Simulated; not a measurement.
Computed with DFT PBE, scalar-relativistic, plane waves, PAW. All cells share a 420 eV cutoff and Γ-centred k meshes spaced at most about 0.3 Å⁻¹ (about 0.25 or finer for metals, 2π included). No spin polarisation.

The zero of energy is the elements' standard structures at the same level (O₂ as a molecule); no fitted shifts are applied.

Temperature and zero-point effects are left out. Larger cells and other orderings weren't all tried, so the list isn't exhaustive. No dispersion correction is applied, so the spacing and binding between layers, chains or molecules are poorly described. Spin–orbit coupling, which can matter for Te, is left out. Kohn–Sham gaps at this level usually fall short of measured ones. The missing spin–orbit coupling can work the other way here. The reference form of Te is held partly by dispersion forces, which this level lacks.

A search for In₂Te₂O gave 10 distinct relaxed structures. Coordination counts O or Te atoms around In (for each partner element, those within 1.25 times its shortest distance or 1.15 times the sum of covalent radii, where it is the nearest in units of that sum or under 1.3). Cells relaxed within their symmetry can be saddle points.

**Question.** Which structure of In₂Te₂O came out lowest?

**Answer.** The one with space group P-3m1 (No. 164), reached from: random cell. It has a = 4.436 Å, c = 10.497 Å, 35.8 Å³/atom, a gap of 1.09 eV on the mesh. In is surrounded by 1 O at 1.97 Å and 3 Te at 2.87 Å; around Te lie 3 In at 2.87 Å; O has 2 In at 1.97 Å. Its energy over the elements is −0.569 eV/atom. It lies below the elements, which doesn't yet make it stable against other compounds or structures. An observed structure of this formula, if there is one, may be missing.

```
In Te O
1.0
     4.43645    0.00000    0.00000
    -2.21822    3.84208    0.00000
     0.00000    0.00000   10.49734
In Te O
2 2 1
Direct
  0.00000 0.00000 0.81232
  0.00000 0.00000 0.18768
  0.33333 0.66667 0.31113
  0.66667 0.33333 0.68887
  0.00000 0.00000 0.00000
```

**Question.** How much higher is the R-3m structure with 24.2 Å³/atom and coordination In 3 (reached from: Bi2Te2S type (R-3m))?

**Answer.** 0.69 eV/atom. It has no gap on its mesh.

**Question.** How much higher is the I4/mmm structure with 29.9 Å³/atom and coordination In 5 (reached from: Rb2NiO2 type (I4/mmm))?

**Answer.** 0.42 eV/atom. It has no gap on its mesh.

Some structure types and database cells were kept out of the candidates from the start, so a known form may be missing.
